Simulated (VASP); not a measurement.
# W: convergence, band structure

W, Im-3m (no. 229), 1 atom in the cell. PBEsol; PAW potentials W_sv (PBE set). VASP 6.6.1.

Wanted: band energies at the path's corners within 0.1 eV.

What the run is for: bands; Route: KPOINTS_OPT.

Caution: the series after EDIFF ran at its loose choice, so their scatter is partly unfinished convergence.

Band energies at the path's corners: the two highest filled and two next bands alone, counted from the Fermi level of the mesh, whose own shifts they hold.

POSCAR:
```
W
1.0
   -1.5823450000      1.5823450000      1.5823450000
    1.5823450000     -1.5823450000      1.5823450000
    1.5823450000      1.5823450000     -1.5823450000
W
1
Direct
    0.0000000000      0.0000000000      0.0000000000
```

The series start from Plane-wave cutoff (eV): 260; Smearing width (eV): 0.1; k-point mesh: 13 × 13 × 13; Electronic threshold (eV): 1e-6; Precision mode (PREC): Accurate; Bands in all (NBANDS): 21; Aspherical gradient terms in the spheres (LASPH): yes; Highest l that the mixer handles (LMAXMIX): 4. Each series keeps the choices made before it, and each single choice may use up half of a tolerance.

## Plane-wave cutoff (eV)

| Plane-wave cutoff (eV) | Band energies at the path's corners, largest deviation (eV) | Time (s) |
|---|---|---|
| 180 | 0.13 | 4.4 |
| 220 | 0.03 | 5.9 |
| 260 | 0.01 | 5.9 |
| 290 | 0.00 | 8.1 |
| 360 | 0.00 | 12 |
| 450 | 0.00 | 14 |
| 500 (reference) | 0.00 | 14 |

Chosen: 220, the loosest value from which every tighter one stays within half of the tolerance.

## Smearing width (eV)

| Smearing width (eV) | Band energies at the path's corners, largest deviation (eV) | Time (s) |
|---|---|---|
| 0.4 | 0.01 | 6.0 |
| 0.3 | 0.01 | 5.8 |
| 0.2 | 0.00 | 5.6 |
| 0.15 | 0.01 | 6.1 |
| 0.1 | 0.01 | 5.9 |
| 0.05 (reference) | 0.00 | 6.5 |

Chosen: 0.4.

These runs use the 13 × 13 × 13 mesh, and narrower widths need denser meshes.

## k-point mesh

| k-point mesh | Band energies at the path's corners, largest deviation (eV) | Time (s) |
|---|---|---|
| 5 × 5 × 5 | 0.15 | 3.0 |
| 7 × 7 × 7 | 0.06 | 3.7 |
| 9 × 9 × 9 | 0.02 | 4.2 |
| 11 × 11 × 11 | 0.02 | 5.3 |
| 13 × 13 × 13 | 0.05 | 6.0 |
| 16 × 16 × 16 | 0.02 | 8.8 |
| 19 × 19 × 19 (reference) | 0.00 | 12 |

Chosen: 9 × 9 × 9.

## Electronic threshold (eV)

| Electronic threshold (eV) | Band energies at the path's corners, largest deviation (eV) | Time (s) |
|---|---|---|
| 0.001 | 0.00 | 3.3 |
| 0.0001 | 0.00 | 3.4 |
| 1e-5 | 0.00 | 3.8 |
| 1e-6 | 0.00 | 4.2 |
| 1e-7 (reference) | 0.00 | 4.0 |

Chosen: 0.001.

## Precision mode (PREC)

| Precision mode (PREC) | Band energies at the path's corners, largest deviation (eV) | Time (s) |
|---|---|---|
| SingleN | 0.01 | 2.1 |
| Normal | 0.00 | 2.1 |
| Accurate (reference) | 0.00 | 3.3 |

Chosen: SingleN.

## Bands in all (NBANDS)

| Bands in all (NBANDS) | Band energies at the path's corners, largest deviation (eV) | Time (s) |
|---|---|---|
| 12 | 0.00 | 1.4 |
| 13 | 0.00 | 1.5 |
| 14 | 0.00 | 1.7 |
| 16 | 0.00 | 1.9 |
| 21 | 0.00 | 2.1 |
| 31 (reference) | 0.00 | 3.2 |

Chosen: 12.

## Aspherical gradient terms in the spheres (LASPH)

| Aspherical gradient terms in the spheres (LASPH) | Band energies at the path's corners, largest deviation (eV) | Time (s) |
|---|---|---|
| no | 0.01 | 1.2 |
| yes (reference) | 0.00 | 1.4 |

Chosen: no.

## Highest l that the mixer handles (LMAXMIX)

| Highest l that the mixer handles (LMAXMIX) | Band energies at the path's corners, largest deviation (eV) | Time (s) |
|---|---|---|
| 2 | 0.00 | 1.2 |
| 4 | 0.00 | 1.2 |
| 6 (reference) | 0.00 | 1.2 |

Chosen: 2.

## All choices together

| Input | Band energies at the path's corners, largest deviation (eV) |
|---|---|
| the program's defaults (naive) | 0.25 |
| chosen settings | 0.06 |
| reference settings throughout | 0.00 |

The tolerance is met.

## The input

INCAR:
```
GGA = PS ; ISMEAR = 1
SIGMA = 0.4 ; LWAVE = False
LCHARG = False ; NBANDS = 12
PREC = SingleN ; LASPH = False
LREAL = False ; ALGO = Normal
EDIFF = 0.001 ; NELM = 120
GGA_COMPAT = False ; ENCUT = 220
LMAXMIX = 2
```

KPOINTS:
```
Automatic mesh
0
Gamma
  9 9 9
  0 0 0
```

KPOINTS_OPT:
```
path GHNGPH,PN
12
line-mode
reciprocal
 0.0000000000  0.0000000000  0.0000000000  G
 0.5000000000 -0.5000000000  0.5000000000  H

 0.5000000000 -0.5000000000  0.5000000000  H
 0.0000000000  0.0000000000  0.5000000000  N

 0.0000000000  0.0000000000  0.5000000000  N
 0.0000000000  0.0000000000  0.0000000000  G

 0.0000000000  0.0000000000  0.0000000000  G
 0.2500000000  0.2500000000  0.2500000000  P

 0.2500000000  0.2500000000  0.2500000000  P
 0.5000000000 -0.5000000000  0.5000000000  H

 0.2500000000  0.2500000000  0.2500000000  P
 0.0000000000  0.0000000000  0.5000000000  N
```

Commands:
```
cat potpaw_PBE.64/W_sv/POTCAR > POTCAR
mpirun -np 1 vasp_std > vasp.out
```

Limits: Spin-orbit coupling is off, though it shifts bands of the heavy elements by a tenth of an eV or more.

The chosen input took VASP 6.6.1 1.2 s on 1 core (AMD EPYC 9R45 (Zen 5)), a shared host.

## An input that fails: too few electronic steps

It ends without the result that was asked for.

Changes against the starting input:
```
- NELM = 120
+ NELM = 6
```
